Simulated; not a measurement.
All numbers below come from DFT PBE, scalar-relativistic, plane waves, PAW. Settings: cutoff 420 eV, Γ-centred meshes spaced at most about 0.3 Å⁻¹, and about 0.25 Å⁻¹ or finer for metals (2π included), Gaussian smearing. No spin polarisation.

Temperature and zero-point effects are left out.

Two relaxed structures of Hf5TiN6:

A. Space group P-62m (No. 189), hexagonal, a = 5.419 Å, c = 5.408 Å. Around Hf on a site of symmetry -6 lie 6 N at 2.25 Å, 9 Hf at 3.13–3.26 Å and 3 Ti at 3.13 Å; Hf on a site of symmetry m2m has 6 N at 2.25–2.29 Å, 10 Hf at 3.11–3.26 Å and 2 Ti at 3.24 Å; around Ti lie 6 N at 2.24 Å and 12 Hf at 3.13–3.24 Å; around N lie 1 Ti at 2.24 Å and 5 Hf at 2.25–2.29 Å.

B. Space group P-6m2 (No. 187), hexagonal, a = 3.129 Å, c = 16.206 Å. Hf on a site of symmetry 3m is surrounded by 6 N at 2.25–2.28 Å, 9 Hf at 3.13–3.29 Å and 3 Ti at 3.18 Å; Hf on a site of symmetry -6m2 has 6 N at 2.27 Å and 12 Hf at 3.13–3.28 Å; Hf on a second site of symmetry 3m has 6 N at 2.26–2.27 Å and 12 Hf at 3.13–3.29 Å; Ti is surrounded by 6 N at 2.21 Å, 6 Ti at 3.13 Å and 6 Hf at 3.18 Å; N on its first site has 3 Ti at 2.21 Å, 3 Hf at 2.25 Å, 1 N at 2.55 Å and 1 N at 2.73 Å; 2 more sites not described.

**Question.** Which arrangement of the elements on these sites is preferred, and by what margin?

**Answer.** A is lower, by 8 meV/atom. The two share one framework of sites and differ in which element sits where. A has space group P-62m (No. 189), 11.5 Å³/atom and no gap on its mesh; B has space group P-6m2 (No. 187), 11.4 Å³/atom and no gap. Counting N atoms around Hf and Ti (those within 1.25 times the shortest such distance or 1.15 times the sum of covalent radii), A and B both have Hf 6, Ti 6. Both come from invented guesses.

The k mesh leaves some 4 meV/atom of noise in the energy of each metallic cell. Spin–orbit coupling, which can matter for Hf, is left out. Cells relaxed within their symmetry can be saddle points.
